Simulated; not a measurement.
**CaTl2SiGe, settings compared**

input.yaml:

```yaml
crystal:
  lattice:
    - [0.028264, 4.611104, 0.054813]
    - [4.796864, 0.028264, -0.096386]
    - [2.536766, 2.249052, -6.06091]
  atoms:
    - { symbol: Si, position: [0.409791, 0.399577, 0.239342] }
    - { symbol: Ge, position: [0.612421, 0.599458, 0.79376] }
    - { symbol: Ca, position: [0.980155, 0.00336, 0.014544] }
    - { symbol: Tl, position: [0.765667, 0.280945, 0.512723] }
    - { symbol: Tl, position: [0.212434, 0.722961, 0.532464] }
kpoints:
  mp_grid: { grid: [4, 4, 3], shift: [0.5, 0.0, 0.5] }
magnetization:
  spin_polarized: false
scf:
  occupations: { method: fermi_dirac }
hamiltonian:
  pseudopotentials: { kind: paw }
  xc: r2scan
basis:
  ecutwfc: 500
output:
  forces: true
  stress: true
  eigenvalues: true
```

The command:

```bash
dft run input.yaml --threads 1 --pin off --max-ram 2560MiB --backend cpu --events-out ev --progress --plain --runs-dir out
```

Origin of the cell: a cell with a point defect, so it need not be a known compound.

The smearing width isn't typed, so it takes its default of 0.1 eV.

Output of this run (shortened):

```
Pseudopotentials: kind: paw
Pseudopotential: Si, paw, valence charge 4, recommended cutoff 500 eV (meta_gga), Si.paw
Pseudopotential: Ge, paw, valence charge 14, recommended cutoff 500 eV (meta_gga), Ge.paw
Pseudopotential: Ca, paw, valence charge 10, recommended cutoff 500 eV (meta_gga), Ca.paw
Pseudopotential: Tl, paw, valence charge 13, recommended cutoff 500 eV (meta_gga), Tl.paw
Functional definition: r2SCAN
  exchange = r2scan_x(k0 = k0, k1 = k1, a1 = a1)
  correlation = r2scan_c
Crystal: 5 atoms, lattice volume = 133.522 Å³
Basis set: ecut = 500 eV, 3401 PW (Γ), exchange–correlation on 144×144×216 points (64 copies of the dense FFT grid, shifted against one another)
Bands: 33, of which v1, the nominal top of the filled ones, is band 27 counted from 1 (26 counted from 0)
[… 15 lines left out …]
Initial density: superposition of atomic densities (neutral atoms: chi_scale 0, normalization atom), corrected by the library's trained network
Functional: x = r2scan, c = r2scan; τ floored in thin density (d = 2e-4 eV/Å³)
SCF iter   1: F=—  HF=-29680.167333 eV  Δρ=8.39e-3  dr2=1.16e-1  dr2_τ=2.93e-2
SCF iter   2: F=—  HF=-29680.190404 eV  Δρ=4.08e-3  dr2=3.86e-2  dr2_τ=9.31e-4
SCF iter   3: F=—  HF=-29680.183641 eV  Δρ=1.45e-3  dr2=7.58e-3  dr2_τ=9.67e-5
SCF iter   4: F=—  HF=-29680.182625 eV  Δρ=6.48e-4  dr2=1.24e-3  dr2_τ=4.45e-5
SCF iter   5: F=—  HF=-29680.182484 eV  Δρ=2.14e-4  dr2=9.49e-5  dr2_τ=2.96e-6
SCF iter   6: F=—  HF=-29680.182538 eV  Δρ=6.39e-5  dr2=7.14e-6  dr2_τ=3.32e-7
SCF iter   7: F=—  HF=-29680.182541 eV  Δρ=1.71e-5  dr2=8.36e-7  dr2_τ=9.66e-9
SCF iter   8: F=-29680.182542 eV  HF=-29680.182542 eV  Δρ=5.01e-6  dr2=8.56e-8  dr2_τ=1.62e-9
SCF 1 converged in 8 iterations: F = -29680.182542 eV  dr2 = 8.56e-8
SCF converged after 8 iterations
Free energy (F): -29680.182542 eV
Harris-Foulkes:  -29680.182542 eV  (|F-HF|=6.96e-9)
Internal energy: -29680.093222 eV  (E = F + TS)
E sigma→0 (E₀):  -29680.137882 eV
Entropy (-TS):   -0.089319 eV (-17.864 meV/atom)
Fermi energy:    8.825738 eV
--- Per-component energies (eV) ---
  E_band       = -333.992795
  E_kinetic    = 1096.391275
  E_local      = -5612.702317  (includes V_loc(G=0)·N_el)
  E_nonlocal   = 1139.347063
  E_hartree    = 2285.965979
  E_xc         = -692.089509
  E_vxc        = -622.764896  (∫ρ·V_xc dr)
  E_paw        = -23801.018054  (= ΣΔE_a)
  E_vpaw       = -948.285887  (= ΣTr[D̂ρ^β])
  E_aug_tail   = 0.000053  (compensation charges beyond the density's cutoff)
  E_vtau       = 42.087107  (kinetic-family band-sum trace: ∫τ·v_τ [+ j·A + Jᵃ·Aᵃ] dr)
  E_ewald      = -4096.684370
  E_core_change = 0.696658  (= ΣΔE_core)
  E_smearing   = -0.089319  (= −TS)
  Σ components = -29680.182542   (vs F -29680.182542, Δ=0.00e0)
--- Forces (eV/Å), atoms counted from 1 ---
  atom   1  Si    -0.155707    -0.056305     1.038295
  atom   2  Ge     0.351030    -0.516603    -1.764888
  atom   3  Ca    -0.037016     0.006013    -0.126934
  atom   4  Tl    -0.866648    -0.238350     0.117437
  atom   5  Tl     0.708357     0.805228     0.736129
  max |Σ_I F_I| component: 3.92e-5 eV/Å
--- Stress (GPa, compression-positive) ---
        0.775213       0.380884      -1.449540
        0.380884       0.766746       0.824440
       -1.449540       0.824440      -1.307229
  P = ⅓ Tr σ = 0.0782 GPa (0.782 kbar)
```

The same input was run again with these changes:

1. `scf.mixing.algorithm` default → msr1; `scf.mixing.beta` default → 0.3
2. `scf.algorithm` default → direct_min
3. `scf.mixing.preconditioner` default → resta; `scf.occupations.method` fermi_dirac → tetrahedron_uncorrected

```
 run        end  SCF iterations  P (GPa)  max force component (eV/Å)  moment (μB)  ΔE(σ→0) (meV/atom)
base  converged               8     0.08                       1.765            –                   0
   1  converged               9     0.08                       1.765            –                0.00
   2  converged               7     0.08                       1.765            –                0.00
   3  converged               8     0.21                       1.739            –               13.10
```

Energies are compared only where functional, datasets, charge and starting cell are the same.

Caveats of the base run: no spin-orbit coupling, though heavy elements are present; the k mesh is coarse if the cell is a metal.

The base run took 55 s on 1 thread of Arm Neoverse N1, on a shared host, peak memory 0.72 GiB, from the program's own first density.
